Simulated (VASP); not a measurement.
GaAs: band structure with LDA

The system is GaAs.

```
CELL_PARAMETERS angstrom
3.62646 0.00000 0.00000
0.00000 5.12859 0.00000
0.00000 0.00000 4.28308
ATOMIC_POSITIONS crystal
Ga 0.00000 0.01884 0.00000
Ga 0.50000 0.51884 0.50000
As 0.00000 0.23116 0.50000
As 0.50000 0.73116 0.00000
```

Measurements of this composition are mostly on another form, of space group No. 216.

* Program: VASP 6.6.1
* Task: band structure
* Functional: LDA
* Potentials or basis: VASP PAW LDA potentials, release 64 (Ga_d, As)
* Cutoff: 520 eV
* k mesh: 8 × 6 × 7
* Occupations: gaussian, width 0.02 eV
* Spin: no spin polarisation
* Further INCAR settings: ALGO = Normal; EDIFF = 1e-06; NBANDS = 26

* Band gap along the path: none (metal or under the smearing width)

Levels at the corners of the path, in eV from the Fermi level:
```tsv
point	band 15	band 16	band 17	band 18	band 19	band 20	band 21	band 22
Γ	-2.30	-0.86	-0.67	-0.16	0.58	0.72	2.41	3.18
X	-3.44	-3.44	-2.47	-2.47	1.27	1.27	5.01	5.01
X	-3.44	-3.44	-2.47	-2.47	1.27	1.27	5.01	5.01
S	-2.88	-2.88	-2.83	-2.83	1.24	1.24	1.72	1.72
S	-2.88	-2.88	-2.83	-2.83	1.24	1.24	1.72	1.72
Y	-3.84	-3.84	-0.86	-0.86	3.73	3.73	5.97	5.97
Y	-3.84	-3.84	-0.86	-0.86	3.73	3.73	5.97	5.97
Γ	-2.30	-0.86	-0.67	-0.16	0.58	0.72	2.41	3.18
Γ	-2.30	-0.86	-0.67	-0.16	0.58	0.72	2.41	3.18
Z	-3.19	-3.19	-1.13	-1.13	1.13	1.13	4.09	4.09
Z	-3.19	-3.19	-1.13	-1.13	1.13	1.13	4.09	4.09
U	-2.33	-2.33	-1.26	-1.26	-0.04	-0.04	3.84	3.84
U	-2.33	-2.33	-1.26	-1.26	-0.04	-0.04	3.84	3.84
R	-4.17	-4.17	-4.00	-4.00	5.20	5.20	5.43	5.43
R	-4.17	-4.17	-4.00	-4.00	5.20	5.20	5.43	5.43
T	-0.83	-0.83	-0.69	-0.69	2.21	2.21	4.96	4.96
T	-0.83	-0.83	-0.69	-0.69	2.21	2.21	4.96	4.96
Z	-3.19	-3.19	-1.13	-1.13	1.13	1.13	4.09	4.09
Y	-3.84	-3.84	-0.86	-0.86	3.73	3.73	5.97	5.97
T	-0.83	-0.83	-0.69	-0.69	2.21	2.21	4.96	4.96
U	-2.33	-2.33	-1.26	-1.26	-0.04	-0.04	3.84	3.84
X	-3.44	-3.44	-2.47	-2.47	1.27	1.27	5.01	5.01
S	-2.88	-2.88	-2.83	-2.83	1.24	1.24	1.72	1.72
R	-4.17	-4.17	-4.00	-4.00	5.20	5.20	5.43	5.43
```

It took 2.2 min on 1 thread of Intel(R) Xeon(R) 6975P-C (Granite Rapids), with other jobs on the host, peak memory 0.4 GiB.

Caveat: the log is that of the step along the path at fixed density, whose energy, stress, charges and moments have no meaning.
